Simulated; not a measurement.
Rocksalt GaN at its r2SCAN geometry: many-body runs on a coarse mesh, with settings drawn wide and some wrong on purpose. No gap below is converged. All values are calculated for a non-magnetic cell, which may be hypothetical.

The first input:
```yaml
crystal:
  lattice:
    - [0.0, 2.108515235, 2.108515235]
    - [2.108515235, 0.0, 2.108515235]
    - [2.108515235, 2.108515235, 0.0]
  atoms:
    - { symbol: Ga, position: [0.0, 0.0, 0.0] }
    - { symbol: "N", position: [0.5, 0.5, 0.5] }
kpoints:
  mp_grid: { grid: [4, 4, 4] }
hamiltonian:
  xc: hse06
scf:
  occupations: { method: fixed }
gw:
  n_empty_bands: 60
  ecut_chi: 2000
  qp_bands: [v1, c1]
  qp_kpoints: band_edges
  screening: { model: contour_deformation }
```

**Question.** How does it end?

**Answer.** It was cut off at its short time limit, with no result.

**Question.** And with these blocks in place of the first input's?
```yaml
hamiltonian:
  xc: pbe
gw:
  n_empty_bands: 60
  ecut_chi: 80
  qp_bands: [v1, c1]
  qp_kpoints: band_edges
  screening: { model: contour_deformation }
```

**Answer.** It runs. The PBE gap over the mesh, 0.73 eV, becomes 1.49 eV, with 69 bands summed and 27 plane waves in the screening.
```
--- G₀W₀: contour deformation, 7 samples at zero and on the imaginary axis and 2 off it, 64 q-points, 60 empty bands' worth ---
    ik  band        ε_KS         Σx   Σc(E_QP)       V_xc       Z   E_QP_lin       E_QP  E_QP is
     0     9     12.8683   -21.7372     3.4955   -18.1297  0.7713    12.7562    12.7564  root
     0    10     15.6638   -13.6585    -4.3038   -18.6777  0.8003    16.3833    16.3791  root
     1     9     13.0067   -22.7101     3.4856   -19.0477  0.7735    12.8295    12.8298  root
     1    10     18.2680   -12.0504    -4.7724   -17.5249  0.7923    18.9744    18.9702  root
     2     9     13.2140   -23.8353     3.5132   -20.0850  0.7755    12.9764    12.9769  root
     2    10     18.0553    -9.0850    -4.8345   -14.3165  0.8125    18.4537    18.4523  root
     4     9     11.5482   -22.0961     3.7184   -18.0191  0.7679    11.1880    11.1897  root
     4    10     17.3439   -11.1321    -4.7493   -16.5067  0.8077    17.9731    17.9692  root
     5     9     13.0061   -23.3913     3.4727   -19.6648  0.7756    12.7515    12.7522  root
     5    10     19.7358    -9.2461    -5.3073   -15.0878  0.8048    20.2719    20.2701  root
     6     9     10.2988   -20.9005     3.9680   -16.5471  0.7549     9.9109     9.9134  root
     6    10     13.9418   -11.7315    -4.2213   -16.4786  0.8173    14.4694    14.4676  root
```
The points are ik 0 = (0, 0, 0) (Γ), ik 1 = (0, 0, 1/4), ik 2 = (0, 0, -1/2), ik 4 = (0, 1/4, -1/2), ik 5 = (0, 1/4, -1/4), ik 6 = (0, -1/2, -1/2); band 9 is the last filled one.

**Question.** And with these blocks in place of the first input's?
```yaml
hamiltonian:
  xc: pbe
gw:
  n_empty_bands: 120
  ecut_chi: 150
  qp_bands: [v1, c1]
  qp_kpoints: band_edges
  screening: { model: contour_deformation }
```

**Answer.** It runs. The PBE gap over the mesh, 0.73 eV, becomes 1.50 eV, with 129 bands summed and 65 plane waves in the screening.
```
--- G₀W₀: contour deformation, 8 samples at zero and on the imaginary axis and 2 off it, 64 q-points, 120 empty bands' worth ---
    ik  band        ε_KS         Σx   Σc(E_QP)       V_xc       Z   E_QP_lin       E_QP  E_QP is
     0     9     12.8683   -21.7372     3.1549   -18.1297  0.7666    12.4135    12.4157  root
     0    10     15.6638   -13.6585    -4.5693   -18.6777  0.7937    16.1152    16.1136  root
     1     9     13.0067   -22.7101     3.1815   -19.0477  0.7685    12.5232    12.5257  root
     1    10     18.2680   -12.0504    -5.0223   -17.5249  0.7892    18.7233    18.7202  root
     2     9     13.2140   -23.8353     3.2424   -20.0850  0.7702    12.7035    12.7061  root
     2    10     18.0553    -9.0850    -4.9889   -14.3165  0.8101    18.2983    18.2978  root
     4     9     11.5482   -22.0961     3.4677   -18.0191  0.7636    10.9339    10.9390  root
     4    10     17.3439   -11.1321    -4.9982   -16.5067  0.8059    17.7215    17.7203  root
     5     9     13.0061   -23.3913     3.2071   -19.6648  0.7706    12.4837    12.4867  root
     5    10     19.7358    -9.2461    -5.5026   -15.0878  0.8038    20.0756    20.0748  root
     6     9     10.2988   -20.9005     3.7192   -16.5471  0.7509     9.6576     9.6646  root
     6    10     13.9418   -11.7315    -4.4812   -16.4786  0.8155    14.2081    14.2076  root
```
The points are ik 0 = (0, 0, 0) (Γ), ik 1 = (0, 0, 1/4), ik 2 = (0, 0, -1/2), ik 4 = (0, 1/4, -1/2), ik 5 = (0, 1/4, -1/4), ik 6 = (0, -1/2, -1/2); band 9 is the last filled one.

**Question.** And with these blocks in place of the first input's?
```yaml
hamiltonian:
  xc: lda
gw:
  n_empty_bands: 60
  ecut_chi: 80
  qp_bands: [v1, c1]
  qp_kpoints: band_edges
  screening: { model: contour_deformation }
  q_mesh: [1, 1, 1]
```

**Answer.** It runs. The LDA gap over the mesh, 0.51 eV, becomes 1.61 eV, with 69 bands summed and 27 plane waves in the screening. A single q point can't stand for the zone.
```
--- G₀W₀: contour deformation, 8 samples at zero and on the imaginary axis and 2 off it, 1 q-point, 60 empty bands' worth ---
    ik  band        ε_KS         Σx   Σc(E_QP)       V_xc       Z   E_QP_lin       E_QP  E_QP is
     0     9     12.5019   -26.7497     7.8987   -18.3376  0.7050    11.9830    11.9885  root
     0    10     15.3517   -11.1782    -7.9000   -18.9987  0.7158    15.2723    15.2722  root
     1     9     12.6458   -27.9709     8.1048   -19.2462  0.7069    12.0177    12.0259  root
     1    10     17.8916    -8.8904    -8.5757   -17.9032  0.7185    18.3326    18.3287  root
     2     9     12.8620   -29.2404     8.2698   -20.2744  0.7075    12.1553    12.1658  root
     2    10     17.6657    -6.3411    -8.2649   -14.7584  0.7256    17.8185    17.8181  root
     4     9     11.1706   -26.0310     7.3729   -18.2524  0.7130    10.7616    10.7649  root
     4    10     16.8061    -8.2763    -8.3599   -17.0849  0.7252    17.2588    17.2547  root
     5     9     12.6486   -28.5778     8.1031   -19.8598  0.7087    12.0257    12.0338  root
     5    10     19.2097    -7.1142    -8.3912   -15.8152  0.7257    19.5214    19.5195  root
     6     9      9.9106   -24.2497     7.0570   -16.8138  0.7147     9.5288     9.5317  root
     6    10     13.3765    -8.4543    -8.2623   -17.1154  0.7259    13.7784    13.7753  root
```
The points are ik 0 = (0, 0, 0) (Γ), ik 1 = (0, 0, 1/4), ik 2 = (0, 0, -1/2), ik 4 = (0, 1/4, -1/2), ik 5 = (0, 1/4, -1/4), ik 6 = (0, -1/2, -1/2); band 9 is the last filled one.

Timing: 4 timed runs behind this (inputs of 2 atoms; 1 unconverged or failed) lasted 0.73 s to 2.1 min of wall time each, on 4 threads (processor not recorded). Launch command: `dft run input.yaml --threads 4 --pin off --max-ram 3686MiB --backend cpu --events-out ev --progress --plain --runs-dir out`. The program was a development build.
